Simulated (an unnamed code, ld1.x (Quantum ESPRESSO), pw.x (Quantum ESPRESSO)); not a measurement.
What a changed setting does to a pw.x run (fcc Sr)

Potential: norm-conserving Troullier–Martins (Kleinman–Bylander form), ld1.x (Quantum ESPRESSO) 7.5, PBE; core [Kr], reference 4d0 5s2 5p0; waves: 5p (bound, empty): rc 4.20 bohr; 4d (bound, empty): rc 2.05 bohr; 5s (bound): rc 2.75 bohr; local part: the s channel; core correction: Bessel-smoothed model core, default radius (core density twice the valence density).

The reference run (k-mesh 10³, cutoffs 50/200 Ry, Fermi–Dirac 0.01 Ry, mixing_beta 0.4, conv_thr 1e-9, no spin) gives -0.02 GPa at 55.145 Å³/atom, where all-electron LAPW gives 0.01 GPa. This run, with its own iteration cap, changes electron_maxstep to 4, a wrong or extreme entry chosen on purpose.

```
&control
  calculation='scf', prefix='x', pseudo_dir='./', outdir='./tmp', tstress=.true., disk_io='none'
/
&system
  ibrav=0, nat=1, ntyp=1, ecutwfc=50, ecutrho=200, nbnd=8,
  occupations='smearing', smearing='fd', degauss=0.01
/
&electrons
  conv_thr=1e-09, mixing_beta=0.4, electron_maxstep=4
/
ATOMIC_SPECIES
Sr 1.0 Sr.UPF
CELL_PARAMETERS angstrom
  0.00000000 3.02105558 3.02105558
  3.02105558 0.00000000 3.02105558
  3.02105558 3.02105558 0.00000000
ATOMIC_POSITIONS crystal
Sr 0.0000 0.0000 0.0000
K_POINTS automatic
10 10 10 0 0 0
```

```bash
pw.x < Sr.scf.in > Sr.scf.out
```

**Question.** How does the run end?

**Answer.** It does not reach self-consistency within its iteration cap.

```
Message from routine setup:
     using ibrav=0 with symmetry is DISCOURAGED, use correct ibrav instead
     lattice parameter (alat)  =       8.0737  a.u.
     unit-cell volume          =     372.1369 (a.u.)^3
     number of electrons       =         2.00
     number of Kohn-Sham states=            8
     kinetic-energy cutoff     =      50.0000  Ry
     charge density cutoff     =     200.0000  Ry
     scf convergence threshold =      1.0E-09
     Exchange-correlation= PBE
     number of k points=    47  Fermi-Dirac smearing, width (Ry)=  0.0100
     iteration #  1     ecut=    50.00 Ry     beta= 0.40
     total energy              =      -6.83219833 Ry
     estimated scf accuracy    <       0.00107867 Ry
     iteration #  2     ecut=    50.00 Ry     beta= 0.40
     total energy              =      -6.83236750 Ry
     estimated scf accuracy    <       0.00040089 Ry
     iteration #  3     ecut=    50.00 Ry     beta= 0.40
     total energy              =      -6.83237770 Ry
     estimated scf accuracy    <       0.00000085 Ry
     iteration #  4     ecut=    50.00 Ry     beta= 0.40
     total energy              =      -6.83237870 Ry
     estimated scf accuracy    <       0.00000021 Ry
     convergence NOT achieved after   4 iterations: stopping
     Message from routine punch:
     Nothing written, as per user request (disk_io='none')
```

The run took about 7.4 s on one core of a shared host (Neoverse-V1, 32 threads, 247 GiB, load 39).
